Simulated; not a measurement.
CdSiAs2 as one 8-atom ordering (I-42d) on the zincblende lattice at its r2SCAN geometry, run at 2 levels of theory. (Calculated; spin-unpolarised; the phase may be known or hypothetical.)

The r2SCAN input:
```yaml
crystal:
  lattice:
    - [-2.9581800746, 2.9581800746, 5.4737054777]
    - [2.9581800746, -2.9581800746, 5.4737054777]
    - [2.9581800746, 2.9581800746, -5.4737054777]
  atoms:
    - { symbol: Cd, position: [0.0, 0.0, 0.0] }
    - { symbol: As, position: [0.375, 0.4154565137, 0.5404565137] }
    - { symbol: Cd, position: [0.75, 0.25, 0.5] }
    - { symbol: As, position: [0.1654565137, 0.625, 0.0404565137] }
    - { symbol: Si, position: [0.5, 0.5, 0.0] }
    - { symbol: As, position: [0.875, 0.8345434863, 0.4595434863] }
    - { symbol: Si, position: [0.25, 0.75, 0.5] }
    - { symbol: As, position: [0.5845434863, 0.125, -0.0404565137] }
kpoints:
  mp_grid: { grid: [6, 6, 6] }
  band_path:
    path:
      - [0.0, 0.0, 0.0]
      - [0.0, 0.0, 0.5]
      - [0.25, 0.25, 0.25]
      - [0.0, 0.5, 0.0]
      - [0.5, 0.5, -0.5]
      - [0.3230174013, 0.6769825987, -0.3230174013]
      - [-0.3230174013, 0.3230174013, 0.3230174013]
      - [-0.1460348025, 0.1460348025, 0.5]
      - [0.5, 0.5, -0.1460348025]
    npoints: 1
hamiltonian:
  xc: r2scan
scf:
  occupations: { method: fixed }
  n_extra_bands: 6
output:
  forces: true
  stress: true
  eigenvalues: true
```

Main results, then, where recorded, the levels near the gap in eV from the Fermi energy (columns number the bands from 0), one row a point of the path (Γ, X, P, N, M, S, S₀, R, G):
```
Crystal: 8 atoms, lattice volume = 191.598 Å³
Symmetry: 8 space group operations
Space group: I-42d (ITA 122)
```
```
Basis set: ecut = 500 eV, 4899 PW (Γ)
k-points: 30 of 216 (time reversal used)
SCF 1 converged in 7 iterations: F = -37274.449172 eV  dr2 = 6.39e-8
Free energy (F): -37274.449172 eV
Fermi energy:    8.189045 eV
--- Forces (eV/Å), atoms counted from 1 ---
  atom   1  Cd      0.00000      0.00000      0.00000
  atom   2  As      0.00096      0.00000      0.00000
  atom   3  Cd      0.00000      0.00000      0.00000
  atom   4  As      0.00000      0.00096      0.00000
  atom   5  Si      0.00000      0.00000      0.00000
  atom   6  As    -0.00096      0.00000      0.00000
  atom   7  Si      0.00000      0.00000      0.00000
  atom   8  As      0.00000    -0.00096      0.00000
--- Stress (GPa, compression-positive) ---
        0.003335       0.000000       0.000000
        0.000000       0.003335       0.000000
        0.000000       0.000000      -0.030822
  P = ⅓ Tr σ = -0.0081 GPa (-0.081 kbar)
```
```tsv
band_51	band_52	band_53	band_54	band_55	band_56
-0.279	-0.279	0.000	1.089	1.461	2.077
-1.049	-0.541	-0.541	1.550	1.550	2.875
-1.018	-0.902	-0.902	2.291	2.291	2.406
-1.615	-1.058	-0.603	2.486	2.645	3.045
-1.995	-0.880	-0.880	1.965	1.965	2.067
-1.791	-0.966	-0.333	1.825	2.728	2.844
-1.791	-0.966	-0.333	1.825	2.728	2.844
-1.153	-0.810	-0.810	1.910	1.910	3.265
-1.153	-0.810	-0.810	1.910	1.910	3.265
```

r2SCAN gives a direct gap of 1.09 eV at Γ.

HSE06. Against the first input these blocks differ (the band path and keys that only write files left aside):
```yaml
kpoints:
  mp_grid: { grid: [4, 4, 4] }
hamiltonian:
  xc: hse06
```

```
Basis set: ecut = 420 eV, 3747 PW (Γ)
k-points: 13 of 64 (time reversal used)
SCF 1 stopped early in 4 iterations: F = -37206.060871 eV  dr2 = 6.63e-6
Exchange kernel: α = 0.2500, screened, ω = 0.2079 Å⁻¹, Wigner–Seitz truncation, v(0) = 1046.7856 eV·Å³, q-mesh 4×4×4
SCF 2 stopped early in 8 iterations: F = -37219.369418 eV  dr2 = 3.05e-6
hybrid outer 1: dexx = +3.726e-2 eV, tail = 2.46e-4 eV
SCF 3 converged in 6 iterations: F = -37219.370534 eV  dr2 = 5.09e-10
hybrid outer 2: dexx = +3.426e-6 eV, tail = 1.05e-7 eV, Δε = 3.63e-3 eV, ΔF = 2.71e-3 eV/Å
SCF 4 converged in 2 iterations: F = -37219.370534 eV  dr2 = 3.66e-10
hybrid outer 3: dexx = +1.282e-9 eV, tail = 1.27e-9 eV, Δε = 1.67e-4 eV, ΔF = 1.06e-4 eV/Å
Free energy (F): -37219.370534 eV
Fermi energy:    7.994631 eV
--- Forces (eV/Å), atoms counted from 1 ---
  atom   1  Cd      0.00000      0.00000      0.00000
  atom   2  As      0.03000      0.00000      0.00000
  atom   3  Cd      0.00000      0.00000      0.00000
  atom   4  As      0.00000      0.03000      0.00000
  atom   5  Si      0.00000      0.00000      0.00000
  atom   6  As    -0.03000      0.00000      0.00000
  atom   7  Si      0.00000      0.00000      0.00000
  atom   8  As      0.00000    -0.03000      0.00000
--- Stress (GPa, compression-positive) ---
        0.068553       0.000000       0.000000
        0.000000       0.068553       0.000000
        0.000000       0.000000       0.102793
  P = ⅓ Tr σ = 0.0800 GPa (0.800 kbar)
```
```tsv
band_51	band_52	band_53	band_54	band_55	band_56
-0.289	-0.289	0.000	1.434	1.775	2.457
-1.113	-0.578	-0.578	1.911	1.911	3.322
-1.072	-0.962	-0.962	2.677	2.677	2.819
-1.693	-1.115	-0.636	2.906	3.092	3.495
-2.089	-0.942	-0.942	2.284	2.284	2.409
-1.893	-1.008	-0.363	2.179	3.144	3.278
-1.893	-1.008	-0.363	2.179	3.144	3.278
-1.218	-0.850	-0.850	2.282	2.282	3.718
-1.218	-0.850	-0.850	2.282	2.282	3.718
```

HSE06 gives a direct gap of 1.43 eV at Γ. The mean stress, +0.1 GPa, is small, and the program warns that its thresholds are loose for a hybrid's stress.

The hybrids run on coarser meshes, which limits their stresses and small splittings of levels.

Totals of different functionals can't be compared.

Spin-orbit coupling is left out.
